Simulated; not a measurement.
**Structure relaxation of SrGe2Pd2**

Method: DFT PBEsol, scalar-relativistic, plane waves, PAW. Cutoff 420 eV, Γ-centred k mesh, Gaussian smearing, no spin polarisation in the final step.

The start puts SrGe2Pd2 on the sites of a reported Y2AlSi2 cell (Immm, No. 71), with Sr in place of Al, Ge in place of Y, Pd in place of Si, at a guessed volume.

```
CELL_PARAMETERS angstrom
-2.02769 2.87782 4.33726
2.02769 -2.87782 4.33726
2.02769 2.87782 -4.33726
ATOMIC_POSITIONS crystal
Sr 0.00000 0.00000 0.00000
Ge 0.28855 0.78855 0.50000
Ge 0.71145 0.21145 0.50000
Pd 0.71020 0.50000 0.21020
Pd 0.28980 0.50000 0.78980
```

Cell and atoms relax at zero pressure; the relaxation can't lower the symmetry of the start. After a coarse first stage the cell is made exact in the group found at 0.06 Å.

Formation energies are uncorrected and refer to the elements' standard structures at the same level.

Problem. What does it relax into?

Solution. It keeps Immm (No. 71), but not the shape of the type it started on. Conventional cell: a = 4.975 Å, b = 6.114 Å, c = 6.225 Å. Sr is coordinated by 4 Pd at 3.03 Å, 8 Ge at 3.13–3.29 Å and 4 Pd at 3.38 Å; Ge is coordinated by 1 Ge at 2.41 Å and 2 Pd at 2.57 Å; Pd is coordinated by 2 Ge at 2.57 Å and 1 Pd at 2.66 Å.

Space group Immm (No. 71). a = 4.975 Å, b = 6.114 Å, c = 6.225 Å, α = 90.00°, β = 90.00°, γ = 90.00°
```csv
atom,site,symmetry,x,y,z
Sr,2a,mmm,0.0000,0.0000,0.0000
Ge,4j,mm2,0.5000,0.0000,0.3063
Pd,4h,m2m,0.0000,0.2176,0.5000
```

Problem. What are its volume, energy, density and gap?

Solution. The volume per atom is 18.93 Å³. The density is 7.82 g/cm³ and the energy over the elements is -0.44 eV/atom. The gap on the 10×10×10 mesh is 0 eV (a metal).

The final run used a 10×10×10 mesh on its 5-atom cell and 0.10 eV smearing. The k mesh leaves about 4 meV/atom of noise in metals. Symmetry constrained the relaxation, so the result can be a saddle point.

Cost: 3 runs of about 6.4 core-minutes in all, on Arm Neoverse V1 (shared hosts).